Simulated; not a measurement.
A single-point calculation of AlB₃Sb₄ as one 8-atom ordering (Pmm2) on the zincblende lattice with the program, at the level HSE06. The cell was relaxed beforehand with r2SCAN.

Input (YAML):
```yaml
crystal:
  lattice:
    - [3.8510806022, 0.0, 0.0]
    - [0.0, 7.7993547333, 0.0]
    - [0.0, 0.0, 5.5148776343]
  atoms:
    - { symbol: B, position: [0.0, 0.7677513497, -0.0008364286] }
    - { symbol: Sb, position: [0.5, 0.7749421267, 0.2336438837] }
    - { symbol: B, position: [0.5, 0.0, 0.4947970052] }
    - { symbol: Sb, position: [0.0, 0.0, 0.7324947905] }
    - { symbol: B, position: [0.0, 0.2322486503, -0.0008364286] }
    - { symbol: Sb, position: [0.5, 0.2250578733, 0.2336438837] }
    - { symbol: Al, position: [0.5, 0.5, 0.5004702766] }
    - { symbol: Sb, position: [0.0, 0.5, 0.8066230174] }
kpoints:
  mp_grid: { grid: [4, 2, 4] }
  band_path:
    path:
      - [0.0, 0.0, 0.0]
      - [0.5, 0.0, 0.0]
      - [0.5, 0.5, 0.0]
      - [0.0, 0.5, 0.0]
      - [0.0, 0.0, 0.5]
      - [0.5, 0.0, 0.5]
      - [0.5, 0.5, 0.5]
      - [0.0, 0.5, 0.5]
    npoints: 1
hamiltonian:
  xc: hse06
scf:
  occupations: { method: fermi_dirac, width: 0.02 }
  n_extra_bands: 6
output:
  forces: true
  stress: true
  eigenvalues: true
  write_density: true
  write_potential: true
  elf: true
  volumetric_format: npy
```

Command: `dft run input.yaml --threads 4 --pin off --max-ram 6451MiB --backend cpu --events-out ev --progress --plain --runs-dir out`.

Problem. It ran on 4 threads of Arm Neoverse V1, on a shared host, load about 0.6 per core. About how long did it take, and how much host memory at the peak?

Solution. About 2.2 min, with a peak of 2.8 GiB.

The log, with set-up remarks and timings taken out:
```
scf.n_extra_bands = 6 over 36 filled bands (N_el = 72.0): the run solves 42 bands
Functional definition: HSE06
Crystal: 8 atoms, lattice volume = 165.645 Å³
Basis set: ecut = 420 eV, 3277 PW (Γ)
Symmetry: 4 space group operations
Space group: Pmm2 (ITA 25)
k-points: 18 of 32 (time reversal used)
[warm-up without exact exchange]
SCF 1 converged in 10 iterations: F = -26940.088242 eV  dr2 = 4.65e-10
[exact exchange on]
Exchange kernel: α = 0.2500, screened, ω = 0.2079 Å⁻¹, Wigner–Seitz truncation, v(0) = 1036.5086 eV·Å³, q-mesh 4×2×4
SCF 2 stopped early in 6 iterations: F = -26958.260332 eV  dr2 = 2.13e-6
hybrid outer 1: dexx = +1.939e-2 eV, tail = 1.00e-4 eV
SCF 3 converged in 6 iterations: F = -26958.260109 eV  dr2 = 6.88e-10
hybrid outer 2: dexx = +1.195e-6 eV, tail = 1.59e-8 eV, Δε = 1.39e-3 eV, ΔF = 3.69e-3 eV/Å
Free energy (F): -26958.260109 eV
Fermi energy:    9.575994 eV
--- Forces (eV/Å), atoms counted from 1 ---
  atom   1  B       0.00000    -0.04765      0.00493
  atom   2  Sb      0.00000      0.03241    -0.04980
  atom   3  B       0.00000      0.00000    -0.01724
  atom   4  Sb      0.00000      0.00000      0.01519
  atom   5  B       0.00000      0.04765      0.00493
  atom   6  Sb      0.00000    -0.03241    -0.04980
  atom   7  Al      0.00000      0.00000      0.00562
  atom   8  Sb      0.00000      0.00000      0.08624
--- Stress (GPa, compression-positive) ---
       -0.711820       0.000000       0.000000
        0.000000      -0.597085       0.000000
        0.000000       0.000000      -1.595376
  P = ⅓ Tr σ = -0.9681 GPa (-9.681 kbar)
--- Band table (eV; the first three rows and the last of 18) ---
  k-point 0: bands = […, 5.3329, 6.7914, 7.5505, 8.8087, 8.9191, 9.2794, 9.8722, 10.4796, 11.5736, 11.8156, …]
  k-point 1: bands = […, 6.0266, 6.8317, 7.2251, 7.2608, 8.0378, 8.7361, 9.9927, 10.9676, 11.4528, 11.4539, …]
  k-point 2: bands = […, 6.4856, 6.8565, 6.8734, 7.2250, 7.5124, 8.5225, 10.1573, 10.5611, 10.6152, 11.5966, …]
  k-point 17: bands = […, 4.7334, 5.2601, 6.1429, 6.2029, 6.2423, 6.4213, 12.0476, 12.0841, 12.2407, 12.7758, …]
```

The rows of the band table are 0: (0, 0, 0) = Γ, 1: (0, 0, 1/4), 2: (0, 0, -1/2) = Z, 17: (-1/2, -1/2, -1/2) = R.

Levels at the listed points, from bands.tsv (eV from the Fermi energy, bands near the gap, counted from 0):
```tsv
# k_distance	band_31	band_32	band_33	band_34	band_35	band_36	band_37	band_38	band_39
# fermi_ev = 9.575994
# [0, 0, 0] at k_distance = 0.000000
# [0.5, 0, 0] at k_distance = 0.815769
# [0.5, 0.5, 0] at k_distance = 1.218571
# [0, 0.5, 0] at k_distance = 2.034340
# [0, 0, 0.5] at k_distance = 2.732021
# [0.5, 0, 0.5] at k_distance = 3.547790
# [0.5, 0.5, 0.5] at k_distance = 3.950592
# [0, 0.5, 0.5] at k_distance = 4.766361
# levels_relative_to = fermi_ev
0.000	-2.785	-2.026	-0.767	-0.657	-0.297	0.296	0.904	1.998	2.240
0.816	-4.360	-4.026	-3.931	-2.857	-1.936	0.576	0.640	0.806	1.174
1.219	-4.339	-4.285	-4.027	-3.937	-3.304	1.229	2.050	2.213	2.222
2.034	-3.436	-2.779	-2.341	-1.455	-0.372	1.044	1.395	2.307	2.739
2.732	-2.719	-2.703	-2.351	-2.064	-1.054	0.581	0.985	1.039	2.021
3.548	-5.080	-2.749	-2.428	-2.285	-1.830	0.663	1.779	3.448	3.711
3.951	-4.316	-3.433	-3.373	-3.334	-3.155	2.472	2.508	2.665	3.200
4.766	-3.085	-3.029	-2.672	-2.382	-1.109	1.669	1.987	2.082	2.763
```
In order the rows are Γ, X, S, Y, Z, U, R, T.

Planar averages along the third cell vector, from rho_z.tsv and v_z.tsv (valence density with its augmentation; electrostatic potential energy of an electron, of which only differences have a meaning):
```tsv
z (Å)	ρ (e/Å³)	v_es (eV)
0.00	0.232	4.52
0.41	0.261	5.16
0.69	0.350	4.96
1.10	0.882	4.01
1.38	0.987	3.87
1.79	0.410	4.61
2.21	0.216	5.88
2.48	0.182	6.07
2.90	0.172	6.05
3.17	0.196	6.16
3.58	0.341	5.56
4.00	0.738	4.45
4.27	0.846	4.25
4.69	0.561	4.88
4.96	0.338	5.22
5.38	0.239	4.47
```

HSE06 gives a direct gap of 0.59 eV at Γ. The gap is the least over the mesh and the extra points. With the atoms held, the mean pressure is -1.0 GPa (compression positive). (The program warns that its thresholds are loose for a hybrid's stress.) The largest force is 0.09 eV/Å.

These are computed values for a spin-unpolarised cell that may be hypothetical; none is a measurement.

Spin-orbit coupling is left out, which matters wherever the heavy atoms make up the band edges.

The meshes of the hybrids are coarse, so their gaps aren't converged to the digits shown.
